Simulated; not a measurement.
SnO₂ at a changed volume — quadrupolar parameters

The cell is a measured structure from the Crystallography Open Database (COD), relaxed with PBE at fixed cell and then changed (volume scaled by 0.94, ions relaxed).

```xyz
6
Lattice="4.6413 0.0000 0.0000 0.0000 4.6413 0.0000 0.0000 0.0000 3.1215" Properties=species:S:1:pos:R:3 pbc="T T T"
Sn    0.0000    0.0000    0.0000
Sn    2.3206    2.3206    1.5607
O     1.4121    1.4121    0.0000
O     0.9085    3.7328    1.5607
O     3.2292    3.2292    0.0000
O     3.7328    0.9085    1.5607
```

Sites (sets of like atoms) are named by element and the number of their first atom in this list.

Level of theory: DFT, PBE, plane waves and PAW, scalar-relativistic, 420 eV cutoff, Γ-centred 7×7×9 k-points, Fermi–Dirac smearing 0.02 eV.

Conventions: |V_zz| ≥ |V_yy| ≥ |V_xx|, η = (V_xx − V_yy)/V_zz, C_Q = eQV_zz/h. ν_Q = 3|C_Q|/[2I(2I − 1)].

¹⁷O: I = 5/2, Q = -25.58 mb. Quadrupole moments are those of Pyykkö's year-2017 table.

(1) What field gradients does the calculation give at each kind of site?

Answers

(1) 

```csv
site,atoms (order as listed),first shell,C_Q (MHz),η,ν_Q (MHz)
O,"3, 4, 5, 6",3 Sn at 2.00–2.02 Å,6.07,0.15,0.910
```

At O V_zz stands upright on the plane through its three neighbours (within 1°).

Sn has no stable isotope with a ground-state quadrupole moment in the table, so these sites are left out.

Without spin–orbit coupling (the program notes it for Sn) the gradients can shift by some per cent, and by up to a factor of two, as the program warns. At this changed cell the PBE pressure is 27 GPa.

The relaxation (3 steps) took 14 s of wall time (12 s of CPU time) and 0.46 GiB at its peak, on 1 thread of Intel Xeon 6975P-C (Granite Rapids) (x86_64; 16 cores open to the job, memory cap 3.0 GiB, no GPU), a shared host with a load of 2.1 a core.
